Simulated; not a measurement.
**Ti2O: further runs on a relaxed guess**

This session takes a relaxed cell of Ti2O and sets out to see whether it has a gap, which orbitals make up the states near it and how charge is shared.

Method: DFT PBE, scalar-relativistic, plane waves, PAW.

**1. The system as given**

The structure is trigonal, space group R-3m (No. 166). Conventional cell: a = 4.353 Å, b = 4.353 Å, c = 7.187 Å, α = 90.00°, β = 90.00°, γ = 120.00°. Ti (site symmetry 3m) has 1 O at 1.90 Å as nearest neighbours. Around O (site symmetry -3m) lie 2 Ti at 1.90 Å.

Structure file:

```
CELL_PARAMETERS angstrom
2.17662 1.25667 2.39555
-2.17662 1.25667 2.39555
0.00000 -2.51335 2.39555
ATOMIC_POSITIONS crystal
Ti 0.73570 0.73570 0.73570
Ti 0.26430 0.26430 0.26430
O 0.00000 0.00000 0.00000
```

The cell was relaxed beforehand at this level, from a generated guess; it is a trial structure. At a tolerance of 0.05 Å it has space group R-3m (No. 166); it has 13.11 Å³/atom, an uncorrected energy of -1.12 eV/atom over the elements.

**2. Static run: bands, density of states and charges**

input.yaml reads:

```yaml
crystal:
  lattice:
    - [2.176622734, 1.2566737214, 2.3955478138]
    - [-2.176622734, 1.2566737214, 2.3955478138]
    - [0.0, -2.5133474428, 2.3955478138]
  atoms:
    - { symbol: Ti, position: [0.7357001497, 0.7357001497, 0.7357001497] }
    - { symbol: Ti, position: [0.2642998503, 0.2642998503, 0.2642998503] }
    - { symbol: O, position: [0.0, 0.0, 0.0] }
basis:
  ecutwfc: 420
kpoints:
  mp_grid: { grid: [12, 12, 12] }
  band_path:
    path:
      - [[0.0, 0.0, 0.0], [0.5, 0.5, 0.5], [0.64987218, 0.35012782, 0.5]]
      - [[0.5, -0.35012782, 0.35012782], [0.5, 0.0, 0.0], [0.0, 0.0, 0.0], [0.42506391, -0.42506391, 0.0]]
      - [[0.57493609, 0.0, 0.42506391], [0.5, 0.0, 0.5], [0.0, 0.0, 0.0]]
    npoints: 14
hamiltonian:
  xc: pbe
scf:
  occupations: { method: gaussian, width: 0.1 }
  n_extra_bands: 7
output:
  forces: true
  stress: true
  eigenvalues: true
  populations: true
  dos: { projected: true, de: 0.02, nscf_kmesh: { grid: [15, 15, 15] } }
  bader: true
  write_density: true
  write_potential: true
  elf: true
  volumetric_format: npy
```

On the command line:

```
$ dft run input.yaml --threads 1 --pin off --max-ram 2560MiB --backend cpu --events-out ev --progress --plain --runs-dir out
```

Output:

```text
Warning: RAYON_NUM_THREADS=1 ignored (pool sized by the plan → 1); use --threads N
scf.n_extra_bands = 7 over 15 filled bands (N_el = 30.0): the run solves 22 bands
Engine: dft, x86_64-unknown-linux-gnu
Pseudopotentials: kind: paw
Pseudopotential: Ti, paw, valence charge 12, recommended cutoff 420 eV (normal), Ti.paw
Pseudopotential: O, paw, valence charge 6, recommended cutoff 420 eV (normal), O.paw
Functional definition: PBE
  parameter kappa = 0.804
  parameter beta = 0.06672455060314922
  exchange = pbe_x(kappa = kappa, mu = beta*pi^2/3)
  correlation = pbe_c(beta = beta)
Crystal: 3 atoms, lattice volume = 39.315 Å³
Basis set: ecut = 420 eV, 765 PW (Γ), exchange–correlation on 48×48×48 points (8 copies of the dense FFT grid, shifted against one another)
Bands: 22, of which v1, the nominal top of the filled ones, is band 15 counted from 1 (14 counted from 0)
Symmetry: 12 space group operations
Space group: R-3m (ITA 166), of the structure as read, at distance tolerance 3.4e-5 Å
k-points: 189 of 1728
Non-local potential: Ti, projectors of the file, l = 0: 3, l = 1: 2, l = 2: 3, l = 3: 1
Non-local potential: O, projectors of the file, l = 0: 2, l = 1: 2, l = 2: 1
PAW form: soft (Blöchl's): semilocal exchange-correlation on the pseudo side does not see the compensation charge
PAW one-centre angular grid: Ti, 590 points (default); XC on 64 Gauss nodes
PAW one-centre angular grid: O, 110 points (default); XC on 64 Gauss nodes
Initial density: superposition of atomic densities (neutral atoms: chi_scale 0, normalization atom), corrected by the library's trained network
Initial wavefunctions: pseudopotential atomic-orbital guess
Functional: x = pbe(κ = 0.804, μ = 0.2195149727645171), c = pbe(β = 0.06672455060314922)
SCF iter   1: F=—  HF=-5567.679663 eV  |F-HF|=—  |Δ(HF+E_count)|=         —  Δρ=7.51e-3  dr2=1.55e-2  ethr=1.77e-3  ⟨swp⟩=4.3  Hψ=17104  notcnv=0
preconditioner: auto → Kerker (q_TF=auto, 2.608 Å⁻¹)  [metal: Δε(μ)=0.021 eV  Ē_g=8.276 eV  σ=0.100 eV  W_gap=0.12  n_scr=12 (ndim 8)  ℏωp=22.2 eV  f_vac=0.000  D(μ)=1.30/eV (n_scr^D=12)]
SCF iter   2: F=—  HF=-5567.677962 eV  |F-HF|=—  |Δ(HF+E_count)|=   1.70e-3  Δρ=4.06e-3  dr2=4.73e-3  ethr=5.17e-5  ⟨swp⟩=1.0  Hψ=5670  notcnv=0
SCF iter   3: F=—  HF=-5567.677619 eV  |F-HF|=—  |Δ(HF+E_count)|=   3.43e-4  Δρ=6.31e-4  dr2=1.56e-4  ethr=1.58e-5  ⟨swp⟩=2.2  Hψ=4879  notcnv=0
SCF iter   4: F=—  HF=-5567.677622 eV  |F-HF|=—  |Δ(HF+E_count)|=   2.98e-6  Δρ=1.71e-4  dr2=9.08e-6  ethr=5.21e-7  ⟨swp⟩=2.4  Hψ=5363  notcnv=0
SCF iter   5: F=—  HF=-5567.677668 eV  |F-HF|=—  |Δ(HF+E_count)|=   4.61e-5  Δρ=4.09e-5  dr2=4.60e-7  ethr=3.03e-8  ⟨swp⟩=2.7  Hψ=6269  notcnv=0
SCF iter   6: F=-5567.677668 eV  HF=-5567.677668 eV  |F-HF|=1.95e-8  |Δ(HF+E_count)|=   4.50e-8  Δρ=9.90e-6  dr2=4.92e-8  ethr=3.33e-10  ⟨swp⟩=9.9  Hψ=24261  notcnv=0
SCF 1 converged in 6 iterations: F = -5567.677668 eV  dr2 = 4.92e-8
NSCF: frozen V_eff on 101 k-points
NSCF: frozen V_eff on 344 k-points
SCF converged after 6 iterations
Free energy (F): -5567.677668 eV
Harris-Foulkes:  -5567.677668 eV  (|F-HF|=1.95e-8)
Internal energy: -5567.671174 eV  (E = F + TS)
E sigma→0 (E₀):  -5567.674421 eV
Entropy (-TS):   -0.006494 eV (-2.165 meV/atom)
Fermi energy:    13.934408 eV
--- Per-component energies (eV) ---
  E_band       = -292.302469
  E_kinetic    = 723.619243
  E_local      = -1894.229793  (includes V_loc(G=0)·N_el)
  E_nonlocal   = 66.019475
  E_hartree    = 765.319047
  E_xc         = -269.432386
  E_vxc        = -339.116965  (∫ρ·V_xc dr)
  E_paw        = -2254.325905  (= ΣΔE_a)
  E_vpaw       = -379.234218  (= ΣTr[D̂ρ^β])
  E_aug_tail   = 0.002605  (compensation charges beyond the density's cutoff)
  E_ewald      = -2704.643460
  E_smearing   = -0.006494  (= −TS)
  E_closure    = 0.000000  (closes the sum)
  Σ components = -5567.677668   (vs F -5567.677668, Δ=0.00e0)
--- Forces (eV/Å), atoms counted from 1 ---
  atom   1  Ti    -0.00000000    -0.00000000     0.00034460
  atom   2  Ti     0.00000000     0.00000000    -0.00034460
  atom   3  O     -0.00000000     0.00000000     0.00000000
  max |Σ_I F_I| component: 1.85e-17 eV/Å
--- Stress (GPa, compression-positive) ---
       -0.002557      -0.000000      -0.000000
       -0.000000      -0.002557       0.000000
       -0.000000       0.000000      -0.017428
  P = ⅓ Tr σ = -0.0075 GPa (-0.075 kbar)
--- Band table (eV; the first three rows and the last of 189) ---
  k-point 0: bands = ["-42.9776", "-42.7599", "-19.4023", "-19.4023", "-19.3787", "-19.1560", "-18.8528", "-18.8528", "-6.3365", "7.2554", "7.2554", "7.4618", "10.5797", "13.1869", "13.1869", "14.9051", "14.9051", "16.0051", "16.4658", "16.4658", "17.6198", "17.6198"]
  k-point 1: bands = ["-42.9737", "-42.7633", "-19.3969", "-19.3945", "-19.3772", "-19.1619", "-18.8653", "-18.8607", "-6.3237", "7.2063", "7.2854", "7.4560", "10.7759", "13.1565", "13.2588", "14.7790", "14.9125", "16.1323", "16.3976", "16.4526", "17.4272", "17.5425"]
  k-point 2: bands = ["-42.9621", "-42.7732", "-19.3882", "-19.3718", "-19.3648", "-19.1792", "-18.9005", "-18.8835", "-6.2892", "7.0621", "7.3696", "7.4877", "11.2900", "13.0851", "13.4573", "14.5559", "14.9078", "16.1643", "16.2883", "16.4472", "17.0887", "17.3677"]
  k-point 188: bands = ["-42.8870", "-42.8208", "-19.3796", "-19.3748", "-19.2655", "-19.2655", "-19.0863", "-19.0863", "-6.0551", "7.5286", "7.5286", "7.5904", "12.4367", "13.3667", "13.3667", "15.7046", "15.7046", "15.8673", "16.2155", "16.2155", "16.3368", "16.3368"]
--- Löwdin populations: 3 sites ---
  site symbol       q [e]
     0     Ti     11.5693
     1     Ti     11.5693
     2      O      6.6251
  spilling = 0.007875 (of n_electrons = 30.000000)
--- Bader charges: 3 sites ---
  site symbol  charge [e]  shift [e]
     0     Ti      0.6921     0.0015
     1     Ti      0.6921     0.0015
     2      O     -1.3841     0.0030
  estimated error of the sums over rays = 6.3e-4 e
```

Wall time 58 s (1 thread of AMD EPYC 7R43 (Zen 3), shared host); peak memory 0.5 GiB.

Per atom:

| atom | Löwdin electrons | Bader charge (e) | Bader volume (Å³) |
| --- | --- | --- | --- |
| Ti1 | 11.57 | +0.69 | 14.1 |
| Ti2 | 11.57 | +0.69 | 14.1 |
| O3 | 6.63 | -1.38 | 11.0 |

The Löwdin counts miss 0.24 of the 30 electrons, which the atomic orbitals do not span, so they are no charges.

From bands.tsv, the levels nearest the Fermi level at the path's corners, in eV from the Fermi level:

```tsv
point	band 12	band 13	band 14	band 15	band 16	band 17	band 18	band 19
Γ	-6.47	-3.35	-0.75	-0.75	0.97	0.97	2.07	2.53
T	-6.34	-1.50	-0.57	-0.57	1.77	1.77	1.93	2.28
H2	-6.26	-1.62	-1.05	-0.57	1.39	1.76	1.83	2.39
H0	-6.26	-1.62	-1.05	-0.57	1.39	1.76	1.83	2.39
L	-6.18	-0.98	-0.32	-0.20	0.53	0.98	1.11	1.78
Γ	-6.47	-3.35	-0.75	-0.75	0.97	0.97	2.07	2.53
S0	-6.14	-1.91	-1.04	-0.51	0.27	1.65	1.96	2.35
S2	-6.14	-1.91	-1.04	-0.51	0.27	1.65	1.96	2.35
F	-6.12	-1.99	-1.04	-0.59	0.31	1.79	1.85	2.38
Γ	-6.47	-3.35	-0.75	-0.75	0.97	0.97	2.07	2.53
```

Counts of states by energy window (eV from the Fermi level), total and by projection:

| from | to | total | Ti 4s | Ti 3d | O 2p |
| --- | --- | --- | --- | --- | --- |
| -7 | -6 | 5.40 | 0.25 | 0.88 | 4.15 |
| -6 | -5 | 0.00 | 0.00 | 0.00 | 0.00 |
| -5 | -4 | 0.00 | 0.00 | 0.00 | 0.00 |
| -4 | -3 | 0.01 | 0.01 | 0.00 | 0.00 |
| -3 | -2 | 0.16 | 0.09 | 0.03 | 0.01 |
| -2 | -1 | 2.68 | 0.35 | 2.05 | 0.09 |
| -1 | 0 | 3.13 | 0.24 | 2.68 | 0.10 |
| 0 | 1 | 1.86 | 0.13 | 1.52 | 0.16 |
| 1 | 2 | 4.29 | 0.09 | 3.86 | 0.24 |

The solved bands begin to run out at 2.4 eV, so nothing above is shown.

A further 19 or so states lie below the table's range.

Axes a, b and c in the maps are those of this run's conventional cell (a, b, c = 4.353, 4.353, 7.187 Å).

Density in a lattice plane of the grid's cell (edges 4.35 and 7.19 Å, at 0.000 of the third edge), which holds Ti and O.

Values in e/Å³, 12 rows by 8 columns:
```
2.28 0.82 0.20 0.18 0.22 0.18 0.20 0.82
2.28 0.73 0.18 0.15 0.16 0.15 0.18 0.73
9.97 4.30 0.29 0.15 0.15 0.15 0.29 4.30
5.44 1.75 0.22 0.16 0.18 0.16 0.22 1.75
0.24 0.19 0.16 0.17 0.19 0.17 0.16 0.19
0.14 0.15 0.15 0.16 0.18 0.16 0.15 0.15
0.24 0.19 0.16 0.17 0.19 0.17 0.16 0.19
5.44 1.75 0.22 0.16 0.18 0.16 0.22 1.75
9.97 4.30 0.29 0.15 0.15 0.15 0.29 4.30
2.28 0.73 0.18 0.15 0.16 0.15 0.18 0.73
2.28 0.82 0.20 0.18 0.22 0.18 0.20 0.82
7.67 2.50 0.27 0.19 0.27 0.19 0.27 2.50
```
Columns run along the first of these edges and rows up along the second, over one cell in 8 and 12 even steps from the bottom left corner. Atoms in the plane (fractional): Ti at (0.00, 0.74), Ti at (0.00, 0.26), O at (0.00, 0.00).

ELF in the same plane.

Values, 12 rows by 8 columns:
```
0.80 0.67 0.22 0.25 0.30 0.25 0.22 0.67
0.42 0.22 0.16 0.37 0.31 0.37 0.16 0.22
0.06 0.61 0.15 0.24 0.20 0.24 0.15 0.61
0.60 0.49 0.13 0.13 0.10 0.13 0.13 0.49
0.10 0.15 0.34 0.16 0.09 0.16 0.34 0.15
0.43 0.58 0.59 0.27 0.18 0.27 0.59 0.58
0.10 0.15 0.34 0.16 0.09 0.16 0.34 0.15
0.60 0.49 0.13 0.13 0.10 0.13 0.13 0.49
0.06 0.61 0.15 0.24 0.20 0.24 0.15 0.61
0.42 0.22 0.16 0.37 0.31 0.37 0.16 0.22
0.80 0.67 0.22 0.25 0.30 0.25 0.22 0.67
0.25 0.78 0.32 0.21 0.36 0.21 0.32 0.78
```
Columns run along the first of these edges and rows up along the second, over one cell in 8 and 12 even steps from the bottom left corner. Atoms in the plane (fractional): Ti at (0.00, 0.74), Ti at (0.00, 0.26), O at (0.00, 0.00).

Both are smooth fields of the valence electrons: close to the nuclei they are not physical.

Outside the cores ELF peaks at 0.84 in the shell around O, 0.6 Å from O; 0.64 between the atoms, 1.9 Å from Ti.

**3. Summary of results**

```
                 quantity                 value
                      gap          none (metal)
states at the Fermi level  0.95 per eV per cell
            Bader charges   Ti +0.69, O -1.38 e
```

**Reading.** It comes out metallic. Of the projected weight within 0.25 eV of the Fermi level, the largest part is Ti 3d (85 %). Bader charges reach 1.4 e, so charge transfer in this metal is strong. Spin polarisation is off in the runs that give these values; a magnetic solution could lie lower.
